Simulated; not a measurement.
# Two states of CrAuS₂

```
Au Cr S
1.0
     1.78358    3.05617    0.00267
    -1.77118    3.04901   -0.00290
    -1.76387    1.01368    7.22862
Au Cr S
1 1 2
Direct
  0.79665 0.35525 0.51363
  0.26624 0.32954 0.99840
  0.93549 0.07496 0.81358
  0.75670 0.54840 0.17669
```

The numbers come from plane-wave PAW DFT: r2SCAN, with U_eff = 4.05 eV on Cr d (all-electron-ortho-atomic projectors), 500 eV, 6×6×3 (shifted by 0, 0.5, 0 steps) k points, gaussian occupations (width 0.0138 eV). Nothing was relaxed.

State A: Cr2 up (collinear spin). State B: no moments (no spin polarisation).

Question: Which state is lower, and how do they differ?

Answer: State A is lower by 821.2 meV an atom at zero smearing.

| state | free energy (meV/atom) | largest moment in a small sphere (μB) | net moment (μB/cell) | gap on mesh (eV) | pressure (GPa) | largest force (eV/Å) |
| --- | --- | --- | --- | --- | --- | --- |
| A | 0.0 | 2.88 | 3.00 | 0.37 | 3.6 | 3.58 |
| B | 821.1 | 0.00 | 0.00 | metal | -0.1 | 2.28 |

Origin: a strained cell with displaced atoms, so it need not be a known compound. Caveats: an odd or shifted mesh can miss the band edges, so this level's true gap may be smaller; no spin-orbit coupling, which can shift this gap by tenths of an eV; atoms or cell far from equilibrium; odd electron count without spin polarisation, so a magnetic state may lie lower; the k mesh is coarse if the cell is a metal.

Run times: of two timed runs behind this (inputs of 4 atoms), the shorter took 2 min of wall time and the longer 2.5 min, on one thread (processor not recorded). The program was a development build.
